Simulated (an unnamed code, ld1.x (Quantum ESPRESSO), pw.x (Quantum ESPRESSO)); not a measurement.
## Hf (Z = 72): does the PAW potential hold in the solid?

hafnium (Hf), PAW, made with ld1.x (Quantum ESPRESSO) 7.5 (PBE, scalar-relativistic). Core [Kr] 4d10 4f14, reference 5s2 5p6 5d2 6s1 6p1. Waves: 5s (bound): rcut 1.65, rcutus 2.15 bohr; 6s (bound): rcut 1.65, rcutus 2.15 bohr; 5p (bound): rcut 2.30, rcutus 2.60 bohr; 6p (bound): rcut 2.30, rcutus 2.60 bohr; 5d (bound): rcut 2.95, rcutus 3.25 bohr; 5d channel at 1.7 Ry: rcut 2.95, rcutus 3.25 bohr. Local part: all-electron potential smoothed inside 2.85 bohr (lloc = -1). Core correction: Bessel-smoothed model core inside 1.70 bohr. Augmentation charge: BESSEL, radius 1.30 bohr.

Crystal test: bcc Hf in pw.x 7.5, no spin, 13³ k-points, Fermi–Dirac smearing 0.01 Ry, cutoffs 40/320 Ry. The reference is all-electron LAPW (unnamed code) with the same functional, mesh and smearing; V0 and B0 come from Birch–Murnaghan fits to the pressures at five volumes. Errors are pseudo minus all-electron; Δ is the rms difference of the E(V) curves that follow from these fits, minima aligned, over ±6 % about the mean V0. Mesh and smearing are coarse, so the numbers serve the comparison and aren't converged zero-temperature values; the lattice is a test structure that the element need not adopt.

All-electron: a0 = 3.553 Å (V0 = 22.42 Å³/atom), B0 = 98.4 GPa.

**Question.** How far does the potential miss the all-electron equation of state?

**Answer.** mean pressure error (GPa): +4.37; a0 (Å): 3.602; a0 error (%): +1.38; B0 error (%): -0.9; Δ (meV/atom): 20.3. The largest radius (3.25 bohr) exceeds half the bond length (2.90 bohr), so the spheres overlap, which is one possible source of error among others. This is a poor potential for the solid. Atomic configuration tests: test run stopped at test 1 of 7 (negative rho).

```
V (Å³/atom)  P all-electron (GPa)  P pseudo (GPa)
     21.255                  5.72           10.79
     21.815                  2.83            7.51
     22.374                  0.21            4.55
     22.933                 -2.14            1.88
     23.493                 -4.26           -0.52
```

**Question.** At the middle volume, how do free energy and pressure move when the wave cutoff is lowered (ecutrho held at 320 Ry)?

**Answer.**

```tsv
cutoff (Ry)	shift of F (meV/atom)	shift of P (GPa)
18	+348.8	-14.13
24	+35.7	-0.36
32	+10.2	-0.12
```

The run at the middle volume (84 k-points, 33 iterations) took about 41 s on one core of a shared host (Neoverse-V2, 96 threads, 742 GiB, load 54).
